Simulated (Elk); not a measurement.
Band table of Hf (fcc type), speed of light × 100

```xyz
1
Lattice="0.0000 2.1838 2.1838 2.1838 0.0000 2.1838 2.1838 2.1838 0.0000" Properties=species:S:1:pos:R:3 pbc="T T T"
Hf    0.0000    0.0000    0.0000
```

This is a prototype cell at a chosen volume, and whether it is the ground state is a separate question.

Computed with Elk 11.2.3 (with local patches); functional LDA, non-relativistic. Settings: a Γ-centred 17×17×17 k mesh, Fermi–Dirac smearing of 0.082 eV, R·Kmax = 7.5, lmax = 8, sphere radii Hf 2.60 bohr, no spin polarisation. Methods: all-electron APW+lo with Dirac cores.

This run: fcc, speed of light scaled by 100.

The speed of light is scaled for the sake of the experiment: × 100 is the non-relativistic limit, where spin–orbit splittings vanish.

Elk's basis wasn't converged run by run.

Path points, in fractions of the reciprocal vectors: Γ (0.000, 0.000, 0.000), X (0.500, 0.000, 0.500), U (0.625, 0.250, 0.625), K (0.375, 0.375, 0.750), L (0.500, 0.500, 0.500), W (0.500, 0.250, 0.750). The distance column jumps between branches of the path. Levels in eV from the Fermi level; bands 5 to 17, counted from the lowest band of the run. The gap is zero.

```
# k(1/Å) point b5 b6 b7 b8 b9 b10 b11 b12 b13 b14 b15 b16 b17
0.000 Γ -17.09 -17.07 -17.07 -17.07 -17.02 -17.02 -17.02 -5.42 0.90 0.90 0.90 3.86 3.86
0.206 - -17.08 -17.07 -17.07 -17.07 -17.02 -17.02 -17.02 -5.18 0.62 1.07 1.07 3.49 3.95
0.411 - -17.07 -17.07 -17.07 -17.07 -17.03 -17.03 -17.03 -4.49 -0.08 1.56 1.56 2.58 4.22
0.617 - -17.07 -17.06 -17.06 -17.06 -17.04 -17.04 -17.04 -3.59 -0.91 1.64 2.36 2.36 4.63
0.822 - -17.06 -17.05 -17.05 -17.05 -17.04 -17.04 -17.04 -2.98 -1.66 1.38 3.45 3.45 5.13
1.028 - -17.06 -17.05 -17.05 -17.05 -17.05 -17.05 -17.03 -3.07 -2.26 2.20 4.75 4.75 5.64
1.233 - -17.07 -17.05 -17.05 -17.05 -17.05 -17.05 -17.03 -3.40 -2.63 3.41 6.02 6.11 6.11
1.439 X -17.07 -17.06 -17.06 -17.05 -17.05 -17.05 -17.03 -3.54 -2.76 4.00 6.15 6.86 6.86
1.608 - -17.07 -17.06 -17.05 -17.05 -17.05 -17.04 -17.03 -3.40 -2.62 3.39 5.71 6.73 7.62
1.778 - -17.07 -17.06 -17.05 -17.05 -17.05 -17.04 -17.03 -3.04 -2.19 2.32 4.77 6.35 9.09
1.947 U -17.07 -17.06 -17.05 -17.05 -17.05 -17.04 -17.03 -2.56 -1.59 1.30 3.82 5.77 8.70
2.828 K -17.07 -17.06 -17.05 -17.05 -17.05 -17.04 -17.03 -2.56 -1.59 1.30 3.82 5.77 8.70
3.019 - -17.07 -17.06 -17.05 -17.05 -17.05 -17.04 -17.03 -1.90 -1.04 0.38 2.95 4.96 8.22
3.210 - -17.08 -17.06 -17.06 -17.06 -17.05 -17.03 -17.03 -1.42 -0.81 -0.26 2.37 4.07 8.18
3.400 - -17.08 -17.06 -17.06 -17.05 -17.05 -17.04 -17.03 -1.90 -0.56 -0.11 2.14 3.21 7.37
3.591 - -17.07 -17.07 -17.05 -17.05 -17.04 -17.04 -17.03 -2.80 -0.55 0.68 2.23 2.43 5.86
3.782 - -17.07 -17.07 -17.06 -17.05 -17.04 -17.04 -17.03 -3.76 -0.24 1.23 1.78 2.59 4.57
3.972 - -17.08 -17.07 -17.07 -17.07 -17.03 -17.03 -17.02 -4.62 0.23 1.29 1.30 3.14 3.94
4.163 - -17.08 -17.07 -17.07 -17.07 -17.03 -17.02 -17.02 -5.21 0.70 1.01 1.04 3.64 3.84
4.354 Γ -17.09 -17.07 -17.07 -17.07 -17.02 -17.02 -17.02 -5.42 0.90 0.90 0.90 3.86 3.86
4.562 - -17.08 -17.07 -17.07 -17.07 -17.03 -17.03 -17.02 -5.17 0.68 1.03 1.03 3.73 3.73
4.769 - -17.08 -17.07 -17.07 -17.07 -17.03 -17.03 -17.02 -4.50 0.22 1.28 1.28 3.56 3.56
4.977 - -17.08 -17.06 -17.06 -17.06 -17.04 -17.04 -17.02 -3.71 0.00 1.29 1.29 3.87 3.87
5.185 - -17.09 -17.06 -17.06 -17.05 -17.04 -17.04 -17.02 -3.26 0.45 1.03 1.03 4.76 4.76
5.392 - -17.09 -17.07 -17.07 -17.04 -17.04 -17.04 -17.02 -3.21 0.77 0.77 1.36 5.72 5.72
5.600 L -17.09 -17.07 -17.07 -17.03 -17.03 -17.03 -17.02 -3.24 0.68 0.68 1.84 6.19 6.19
5.769 - -17.09 -17.07 -17.07 -17.04 -17.03 -17.03 -17.02 -3.07 0.37 0.84 1.67 6.12 6.51
5.939 - -17.08 -17.07 -17.07 -17.04 -17.04 -17.03 -17.03 -2.60 -0.31 1.19 1.31 5.92 7.34
6.108 - -17.07 -17.07 -17.06 -17.04 -17.04 -17.04 -17.03 -1.95 -1.02 0.59 2.04 5.68 8.41
6.278 - -17.07 -17.07 -17.06 -17.05 -17.04 -17.04 -17.03 -1.59 -1.25 0.06 2.68 5.71 9.48
6.447 - -17.07 -17.06 -17.05 -17.05 -17.05 -17.04 -17.03 -1.96 -0.67 -0.30 2.81 6.38 10.36
6.617 W -17.06 -17.06 -17.06 -17.05 -17.05 -17.05 -17.02 -2.08 -0.42 -0.42 2.73 6.88 10.72
6.797 - -17.07 -17.06 -17.06 -17.05 -17.05 -17.05 -17.02 -2.38 -1.40 0.75 3.25 6.88 9.92
6.977 - -17.07 -17.06 -17.06 -17.05 -17.05 -17.04 -17.02 -2.94 -2.14 2.04 4.44 6.88 8.79
7.156 - -17.07 -17.06 -17.06 -17.05 -17.05 -17.04 -17.03 -3.38 -2.60 3.30 5.62 6.86 7.56
7.336 X -17.07 -17.06 -17.06 -17.05 -17.05 -17.05 -17.03 -3.54 -2.76 4.00 6.15 6.86 6.86
```

Cost: the Elk run behind this needed 40 s on one thread of Arm Neoverse V1. Launch command: `OMP_NUM_THREADS=1 elk`. The host was shared with other jobs.
